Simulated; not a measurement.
An input:

```yaml
crystal:
  lattice:
    - [-1.5879036369, 1.5868014544, 1.2336052566]
    - [1.5868014544, -1.5879036369, 1.2336052566]
    - [2.9524800229, 2.9524800229, -1.2356239058]
  atoms:
    - { symbol: Mn, position: [0.9998791685, 0.0001208315, 1.0], spin: 1.472 }
    - { symbol: Mn, position: [0.7501208315, 0.2498791685, 0.5], spin: 1.472 }
hamiltonian:
  xc: r2scan
  pseudopotentials:
    kind: paw
    paw:
      Mn: "pseudopotentials/Mn.paw"
basis:
  ecutwfc: 500
  fft_grid_basis: typed
kpoints:
  mp_grid: { grid: [17, 17, 9], shift: [0, 0, 0] }
magnetization:
  spin_polarized: true
scf:
  occupations: { method: fermi_dirac, width: 0.05 }
  lower_state_search: "off"
output:
  stress: true
```

Terminal output

```
Engine: dft, x86_64-unknown-linux-gnu
Pseudopotentials: kind: paw
Pseudopotential: Mn, paw, valence charge 15, recommended cutoff 500 eV (meta_gga) 
Functional definition: r2SCAN
  parameter k0 = 0.174
  parameter k1 = 0.065
  parameter a1 = 4.9479
  exchange = r2scan_x(k0 = k0, k1 = k1, a1 = a1)
  correlation = r2scan_c
Crystal: 2 atoms, lattice volume = 23.121 Å³
Basis set: ecut = 500 eV, 587 PW (Γ), exchange–correlation on 80×80×128 points (64 copies of the dense FFT grid, shifted against one another)
Bands: 21, of which v1, the nominal top of the filled ones, is band 15 counted from 1 (14 counted from 0)
Symmetry: 4 space group operations
Space group: C2/c (ITA 15), of the structure as read, at distance tolerance 2.8e-5 Å
Magnetic group: BNS 15.85 (UNI 92), of the structure as read, at distance tolerance 2.8e-5 Å
k-points: 693 of 2601
Non-local potential: Mn, projectors of the file, l = 0: 3, l = 1: 2, l = 2: 3, l = 3: 1
PAW form: soft (Blöchl's): semilocal exchange-correlation on the pseudo side does not see the compensation charge
PAW frozen core: Mn, regenerated for the run's functional (the file was generated under x = pbe(κ = 0.804, μ = 0.2195149727645171), c = pbe(β = 0.06672455060314922))
PAW one-centre angular grid: Mn, 590 points (default); XC on 160 Gauss nodes
Initial density: superposition of atomic densities (chi_scale 0.1, normalization cell)
Starting moments: Σ|m| = 2.944 μB on 2 of 2 sites
Initial wavefunctions: pseudopotential atomic-orbital guess
Functional: x = r2scan, c = r2scan; τ floored in thin density (d = 2e-4 eV/Å³)
SCF iter   1: F=-7805.533606 eV  HF=-7806.928954 eV  |F-HF|=1.40e0  |Δ(HF+E_count)|=         —  Δρ=6.79e-2 (↑6.79e-2 ↓4.89e-2)  dr2=2.06e0  dr2_τ=2.06e-2  dr2_m=7.58e-2  M=2.506 μB ∫|m|=2.513 μB  β_m=0.30  ethr=3.10e-3  ⟨swp⟩=3.4  Hψ=109825  notcnv=0
SCF iter   2: F=-7806.684794 eV  HF=-7806.710836 eV  |F-HF|=2.60e-2  |Δ(HF+E_count)|=   2.18e-1  Δρ=2.88e-2 (↑1.84e-2 ↓2.88e-2)  dr2=3.17e-1  dr2_τ=9.45e-3  dr2_m=2.96e-2  M=2.658 μB ∫|m|=2.685 μB  β_m=1.00  ethr=3.10e-3  ⟨swp⟩=2.9  Hψ=64844  notcnv=0  defer=647  κ⁻¹=1.0e0(r=1)
SCF iter   3: F=-7806.903098 eV  HF=-7806.797860 eV  |F-HF|=1.05e-1  |Δ(HF+E_count)|=   8.70e-2  Δρ=1.54e-2 (↑1.29e-2 ↓1.54e-2)  dr2=2.11e-2  dr2_τ=1.21e-3  dr2_m=3.16e-2  M=2.755 μB ∫|m|=2.858 μB  β_m=1.00  ethr=1.06e-3  ⟨swp⟩=2.5  Hψ=58193  notcnv=0  defer=647  κ⁻¹=2.5e-3(r=2)
SCF iter   4: F=-7806.934470 eV  HF=-7806.827263 eV  |F-HF|=1.07e-1  |Δ(HF+E_count)|=   2.94e-2  Δρ=1.10e-2 (↑1.10e-2 ↓3.02e-3)  dr2=1.49e-2  dr2_τ=1.87e-4  dr2_m=8.61e-3  M=2.823 μB ∫|m|=2.959 μB  β_m=1.00  ethr=7.04e-5  ⟨swp⟩=2.7  Hψ=69614  notcnv=0  defer=647  κ⁻¹=1.9e-4(r=3)
SCF iter   5: F=-7806.951287 eV  HF=-7806.863533 eV  |F-HF|=8.78e-2  |Δ(HF+E_count)|=   3.63e-2  Δρ=5.65e-3 (↑5.65e-3 ↓1.79e-3)  dr2=2.99e-3  dr2_τ=9.94e-5  dr2_m=2.61e-3  M=2.861 μB ∫|m|=3.011 μB  β_m=1.00  ethr=4.98e-5  ⟨swp⟩=2.5  Hψ=57966  notcnv=0  defer=651  κ⁻¹=2.3e-5(r=4)
SCF iter   6: F=-7806.959027 eV  HF=-7806.898694 eV  |F-HF|=6.03e-2  |Δ(HF+E_count)|=   3.52e-2  Δρ=3.04e-3 (↑3.04e-3 ↓2.17e-3)  dr2=1.93e-4  dr2_τ=2.58e-5  dr2_m=1.30e-3  M=2.891 μB ∫|m|=3.050 μB  β_m=1.20  ethr=9.95e-6  ⟨swp⟩=2.4  Hψ=63096  notcnv=0  defer=670
Mixer restart at iter 6: flushing history
spin-set hold released at iteration 6 (site moments contracting): the magnetisation degrees of freedom join the quasi-Newton model from the next iteration; the mixer history was flushed
SCF iter   7: F=-7806.964291 eV  HF=-7806.921592 eV  |F-HF|=4.27e-2  |Δ(HF+E_count)|=   2.29e-2  Δρ=2.83e-3 (↑2.83e-3 ↓1.35e-3)  dr2=4.71e-4  dr2_τ=1.40e-5  dr2_m=7.69e-4  M=2.923 μB ∫|m|=3.089 μB  β_m=1.20  ethr=6.43e-7  ⟨swp⟩=2.2  Hψ=60329  notcnv=0  defer=670  κ⁻¹=1.0e0(r=1)
SCF iter   8: F=-7806.967921 eV  HF=-7806.939443 eV  |F-HF|=2.85e-2  |Δ(HF+E_count)|=   1.79e-2  Δρ=2.17e-3 (↑2.17e-3 ↓1.12e-3)  dr2=2.61e-4  dr2_τ=1.02e-5  dr2_m=4.55e-4  M=2.951 μB ∫|m|=3.121 μB  β_m=1.20  ethr=6.43e-7  ⟨swp⟩=2.1  Hψ=59994  notcnv=0  defer=670  κ⁻¹=3.5e-1(r=2)
SCF iter   9: F=-7806.974994 eV  HF=-7806.972737 eV  |F-HF|=2.26e-3  |Δ(HF+E_count)|=   3.33e-2  Δρ=1.09e-3 (↑1.09e-3 ↓8.81e-4)  dr2=5.43e-5  dr2_τ=3.34e-6  dr2_m=1.45e-4  M=3.047 μB ∫|m|=3.230 μB  β_m=1.20  ethr=6.43e-7  ⟨swp⟩=2.9  Hψ=72948  notcnv=0  defer=684  κ⁻¹=2.3e-2(r=3)
SCF iter  10: F=-7806.975201 eV  HF=-7806.973392 eV  |F-HF|=1.81e-3  |Δ(HF+E_count)|=   6.56e-4  Δρ=1.02e-3 (↑1.02e-3 ↓8.52e-4)  dr2=5.09e-5  dr2_τ=3.02e-6  dr2_m=1.27e-4  M=3.053 μB ∫|m|=3.236 μB  β_m=1.20  ethr=1.81e-7  ⟨swp⟩=2.3  Hψ=45871  notcnv=0  defer=682  κ⁻¹=4.0e-4(r=4)
Error: SIGTERM received: cancelled by the caller after 10 completed SCF iterations
```

The run was cut off at its time limit.

Cost: the r2SCAN equation of state behind this (2 atoms in its input) was stopped at its time limit after 1.7 min of wall time on one thread of Intel Xeon Platinum 8259CL (Skylake/Cascade Lake). Launch command: `dft run input.yaml --threads 1 --pin off --max-ram 3584MiB --backend cpu --events-out ev --progress --plain --runs-dir out`. The host was shared with other jobs. The program was a development build.
